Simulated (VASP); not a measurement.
The system is MgCl2.

```
Mg Cl
1.0
     4.44806    0.00000    0.00000
     0.00000    4.44806    0.00000
     0.00000    0.00000    3.31571
Mg Cl
1 2
Direct
  0.00000 0.00000 0.00000
  0.50000 0.00000 0.50000
  0.00000 0.50000 0.50000
```

The cell was built by a generator and needn't be a form met in nature.

Program: VASP 6.6.1. Alike in all runs: task single point; level HSE(alpha, omega); potentials or basis VASP PAW PBE potentials, release 64 (Mg, Cl); no spin polarisation; cell as given; k mesh 3 × 3 × 4; cutoff (eV) 520; smearing fermi-dirac 0.05 eV; the mesh is coarse, so values aren't converged.

Order these runs on this cell by their band gap on the k mesh, lowest first.
A. share of exact exchange 0.15
B. share of exact exchange 0.1
C. share of exact exchange 0.4
D. share of exact exchange 0.2
E. share of exact exchange 0.25

B (1.79 eV), A (2.03 eV), D (2.28 eV), E (2.53 eV), C (3.30 eV).

Caveats: all runs use coarse meshes; an odd mesh through Γ misses points on the zone boundary, where band edges often lie.

Run times: 5 timed runs behind this (HSE(alpha single point; inputs of 3 atoms) took 93 s to 1.8 min of wall time each (median 98 s), on one MPI rank of Intel Xeon Platinum 8259CL (Skylake/Cascade Lake). Launch command: `mpirun -np 1 vasp_std > vasp.out`. The hosts were shared, so the times are rough.
